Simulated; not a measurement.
Theory: DFT PBE, scalar-relativistic, plane waves, PAW. All cells share a 420 eV cutoff and Γ-centred k meshes spaced about 0.3 Å⁻¹ or finer (0.25 for metals, 2π included). No spin polarisation.

Temperature and zero-point effects are left out.

Compare these two cells of SiC3, each relaxed at this level.

1. Space group P6/mmm (No. 191), hexagonal, a = 5.648 Å, c = 3.268 Å. Around Si lie 3 C at 1.83 Å; C has 2 C at 1.43 Å and 1 Si at 1.83 Å.

2. Space group R-3m (No. 166), trigonal, a = 5.632 Å, c = 9.984 Å. Si has 3 C at 1.88 Å and 1 Si at 2.46 Å; around C lie 2 C at 1.42 Å and 1 Si at 1.88 Å.

Question: Which would you expect to be lower, and how large is the difference?

Answer: Cell 2 is lower, by 121 meV/atom. Cell 1 has space group P6/mmm (No. 191), 11.3 Å³/atom and no gap on its mesh; cell 2 has space group R-3m (No. 166), 11.4 Å³/atom and a gap of 0.89 eV. Cell 1 holds C–C units of three or more atoms (shortest 1.43 Å); cell 2 holds Si–Si pairs (shortest 2.46 Å) and C–C units of three or more atoms (shortest 1.42 Å). Even the lower one lies +0.31 eV/atom against the reference forms of the elements (uncorrected), so neither is stable at this level. Both come from trial cells of a structure search.

Weakly bound directions are ill-defined at this level, which has no dispersion term (P6/mmm), and this can change margins and order among such cells. Kohn–Sham gaps at this level usually fall short of measured ones. Trial moments fell under 0.15 μB along the way in P6/mmm; another start might hold them. With atoms moved at random, cell 2 came back. Cell 1 had no clear such test and can be a saddle point.

Wall-clock times, where recorded: PBE single point (2 runs, 8 atoms), 15 s each on one thread; PBE cell relaxation (2 runs, 8 atoms), 17 to 42 s each on one thread; PBE phonon run, 3.1 min on 3 threads. They ran on Arm Neoverse V2. Launch command of the longest: `dft run input.yaml --threads 3 --pin off --max-ram 7680MiB --backend cpu --events-out ev --progress --plain --runs-dir out`. This isn't a like-for-like benchmark. The hosts were shared, and the program was a development build.
